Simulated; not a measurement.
Relaxed sheet of NbTe2 (a trial structure of the 1T type), cell area A = 11.188 Å²:

```
CELL_PARAMETERS angstrom
3.59420 0.00000 0.00000
-1.79710 3.11267 0.00000
0.00000 0.00000 32.00000
ATOMIC_POSITIONS crystal
Nb 0.00000 0.00000 0.50000
Te 0.33333 0.66667 0.55864
Te 0.66667 0.33333 0.44136
```

These are results of DFT PBE+D3(BJ), scalar-relativistic, plane waves, PAW, not measurements. Cutoff 420 eV; k points 15×15×1 on the computed 3-atom cell (Γ-centred); Gaussian smearing, width 0.10 eV; no spin polarisation. No periodic images along c.

Under strain along x with y held, atoms relaxed, stress positive in compression; ΔE is the free energy at this smearing, of which the stress is the derivative:

| strain (%) | σxx (N/m) | σyy (N/m) | ΔE (meV/cell) | thickness (Å) |
| --- | --- | --- | --- | --- |
| -2 | 1.349 | 0.274 | 9.48 | 3.786 |
| +2 | -1.217 | -0.226 | 8.60 | 3.720 |

(1) Which in-plane elastic constants follow from the stresses?

(2) Do the energies agree?

(3) The unstrained thickness between the outer atoms is 3.753 Å. How does it respond?

Answers

(1) Central differences over Δε = 0.04 give C11 = 64.1 N/m from the stress along the strain and C12 = 12.5 N/m from the stress across it. The sheet is hexagonal, so C22 = C11: Poisson's ratio is C12/C11 = 0.19, Young's modulus (C11² − C12²)/C11 = 62 N/m and the shear modulus (C11 − C12)/2 = 25.8 N/m.

(2) The second difference [ΔE(−ε) + ΔE(+ε)]/(A·ε²) = (9.48 + 8.60) meV/(11.188 Å² × 0.0004) × 16.02 N/m per eV/Å² = 64.7 N/m should equal C11 = 64.1 N/m; they differ by 0.9 %, so the two routes agree. The stress in compression and in tension differ in size because of the third-order constants.

(3) d ln t/dε = (3.720 − 3.786)/(3.753 × 0.04) = -0.44: the sheet thins as it is stretched, as its bonds turn towards the plane.

Wall times with 3 atoms in the input, where recorded: PBE+D3(BJ) cell relaxation, 86 s; PBE+D3(BJ) relaxation (3 runs), 92 s to 2.5 min each. They ran on one thread (processor not recorded). Each time covers all that its run computed. The program was a development build.
